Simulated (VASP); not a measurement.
## VASP inputs for HgSe (strained zincblende)

INCAR

```
EDIFF = 1E-7
NBANDS = 16
ENCUT = 520
LWAVE = .FALSE.
GGA = PE
LASPH = .TRUE.
IBRION = -1
SIGMA = 0.02
LREAL = .FALSE.
PREC = Accurate
ISIF = 2
ISMEAR = -1
NSW = 0
NELM = 120
LCHARG = .FALSE.
```

KPOINTS

```
KPOINTS created by Atomic Simulation Environment
0
Gamma
8 8 8
0 0 0
```

KPOINTS_OPT

```
special points
7
Reciprocal
0.0000000000 0.0000000000 0.0000000000 1
-0.5000000000 -0.5000000000 0.0000000000 1
-0.3750000000 -0.3750000000 0.2500000000 1
-0.3750000000 0.0000000000 0.3750000000 1
0.0000000000 0.0000000000 0.5000000000 1
-0.5000000000 -0.2500000000 0.2500000000 1
-0.0416670000 -0.0416670000 0.0000000000 1
```

POSCAR

```
Hg Se
 1.0000000000000000
     0.0000000000000000    2.9998851441999999    3.2310405142000000
     2.9998851441999999    0.0000000000000000    3.2310405142000000
     2.9998851441999999    2.9998851441999999    0.0000000000000000
 Hg  Se
   1   1
Cartesian
  0.0000000000000000  0.0000000000000000  0.0000000000000000
  1.4999425720999999  1.4999425720999999  1.6155202571000000
```

VASP ran with the recommended PBE PAW datasets (18 valence electrons in the cell).

Estimate the main results of this run.

gap between bands v and c -0.04 eV (bands overlap: a metal); least direct gap 0.00 eV; pressure 2.7 GPa.

Band v is the last that the valence electrons fill when counted band by band, and c is the next. Levels in eV from the top of v:

| point | v−1 | v | c | c+1 |
| --- | --- | --- | --- | --- |
| Γ | -0.27 | 0.00 | 0.00 | 5.49 |
| X | -2.04 | -2.04 | 3.03 | 3.19 |
| K | -2.78 | -1.91 | 2.68 | 4.33 |
| L | -1.13 | -0.84 | 1.00 | 5.99 |
| W | -2.65 | -2.31 | 3.54 | 5.15 |

Run time: the PBE single point behind this (2 atoms in its input) took 43 s of wall time on one MPI rank of Intel Xeon Platinum 8488C. Launch command: `mpirun -np 1 vasp_std`. The host was shared with other jobs, which can slow a run.
